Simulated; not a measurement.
The calculation used an electronic-structure code, DFT PBE, scalar-relativistic, plane waves, PAW. Settings: cutoff 420 eV, Γ-centred meshes spaced at most about 0.3 Å⁻¹, and about 0.25 Å⁻¹ or finer for metals (2π included), Gaussian smearing. No spin polarisation.

Each guess is relaxed in cell and atoms at zero pressure, on a coarse mesh first where it starts far from rest and then on a converged one. The steps can't lower the symmetry of the start, but it can rise. Energies are static (0 K, no zero-point motion).

Two unrelaxed guesses for ZnCd₂S₃:

A.

Space group P6_3mc (No. 186). a = 3.976 Å, b = 3.976 Å, c = 19.496 Å, α = 90.00°, β = 90.00°, γ = 120.00°
```tsv
atom	site	symmetry	x	y	z
Zn	2b	3m.	0.6667	0.3333	0.3333
Cd	2a	3m.	0.0000	0.0000	0.0000
Cd	2b	3m.	0.3333	0.6667	0.1667
S	2a	3m.	0.0000	0.0000	0.1250
S	2b	3m.	0.3333	0.6667	0.2917
S	2b	3m.	0.6667	0.3333	0.4583
```

B.

Space group P4mm (No. 99). a = 4.200 Å, b = 4.200 Å, c = 8.347 Å, α = 90.00°, β = 90.00°, γ = 90.00°
```csv
atom,site,symmetry,x,y,z
Zn,1a,4mm,0.0000,0.0000,0.8234
Cd,2c,2mm.,0.0000,0.5000,0.3997
S,2c,2mm.,0.0000,0.5000,0.9106
S,1a,4mm,0.0000,0.0000,0.4507
```

Question: Where do they end, and which end is lower?

Answer: A ends lower, by 0.55 eV/atom. A: P6_3mc at 22.2 Å³/atom → P6_3mc at 24.0 Å³/atom; B: P4mm at 24.5 Å³/atom → P4mm at 25.4 Å³/atom. Counting S atoms around Cd and Zn (those within 1.25 times the shortest such distance or 1.15 times the sum of covalent radii, 1.27 where that leaves under three; a plus sign parts nearer from farther groups), the end of A has Zn 4, Cd 4 and the end of B has Zn 5, Cd 1+2. End of A. Conventional cell: a = 4.068 Å, c = 20.103 Å. Zn has 4 S at 2.35–2.45 Å; Cd on its first site is surrounded by 4 S at 2.53–2.55 Å; S on its first site is surrounded by 4 Cd at 2.54–2.55 Å; 3 more sites not described. End of B. Conventional cell: a = 4.855 Å, c = 6.458 Å. Zn has 5 S at 2.44–2.47 Å; around Cd lie 1 S at 2.42 Å and 2 S at 2.67 Å; around S on a site of symmetry 2mm lie 1 Cd at 2.42 Å and 2 Zn at 2.47 Å; 1 more site not described.

Cells without such a test can be saddle points. Shaken at random and relaxed again, the end of A came back. Neither end is the lowest form computed: that has Zn and Cd ordered on wurtzite sites, space group Cmc2_1 (No. 36) and lies 23 meV/atom below the better end. Some structure types and database cells were kept out of the candidates from the start, so a known form may be missing.
